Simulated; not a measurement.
An ordered 8-atom cell of B4SbP3 on the zincblende lattice (P-43m), relaxed with r2SCAN: it is cubic, P-43m (No. 215); conventional cell a = 4.716 Å, 13.11 Å³ an atom. P has 4 B at 2.00 Å; B has 3 P at 2.00 Å and 1 Sb at 2.17 Å; Sb has 4 B at 2.17 Å. The primitive cell holds 8 atoms in 104.89 Å³. Values at 0 K without nuclear motion; no magnetic order is allowed, and the phase may be a hypothetical one.

Computed values: Without spin-orbit coupling PBE's valence top is a threefold level at Γ and the gap is 0.934 eV; with it the level splits into four states above two, Δ₀ = 0.205 eV apart. HSE06 (4×4×4) gives a least gap of 1.57 eV and a least direct gap of 1.63 eV. r2SCAN's ε∞ is 9.54.

Q: What is the density?

A: The cell holds 3 P, 4 B, 1 Sb: M = 3×30.974 + 4×10.810 + 1×121.760 = 257.92 u in V = 104.89 Å³. ρ = 1.66054 × M/V = 1.66054 × 257.92/104.89 = 4.083 g/cm³, for the static r2SCAN lattice.

Q: If the centre of gravity stays and the conduction band doesn't move, what gap follows with spin-orbit coupling?

A: The fourfold level rises by Δ₀/3 = 0.068 eV and the twofold one falls by 2Δ₀/3, so E_g ≈ 0.934 − 0.068 = 0.866 eV. The PBE+SOC run gives 0.871 eV, +0.006 eV from the estimate.

Q: At what wavelength does absorption set in by HSE06, excitons left aside?

A: λ = 1239.84 eV nm/E: 790 nm for the least gap, where it needs phonons and is weak, and 761 nm for direct transitions.

Q: What refractive index and reflectivity at normal incidence follow, below the gap and above the phonons?

A: n = √9.54 = 3.089; R = ((n − 1)/(n + 1))² = (2.089/4.089)² = 26.1 % a face.

Only the levels marked +SOC include spin-orbit coupling.

The meshes of the hybrids are coarse, so their gaps aren't converged to the digits shown.

Time and hardware: 6 timed runs behind this (inputs of 8 atoms) needed 2.6 to 33 s of wall time each (median 8.1 s), on 4 threads of Intel Xeon Platinum 8488C (Sapphire Rapids). For example: PBE band structure, 2.6 s; PBE relaxation, 6.4 s; r2SCAN relaxation, 7.6 s; HSE06 single point, 33 s. Launch command: `dft run input.yaml --threads 4 --pin off --max-ram 6451MiB --backend cpu --events-out ev --progress --plain --runs-dir out`. This isn't a like-for-like benchmark. The hosts were shared, and the program was a development build.
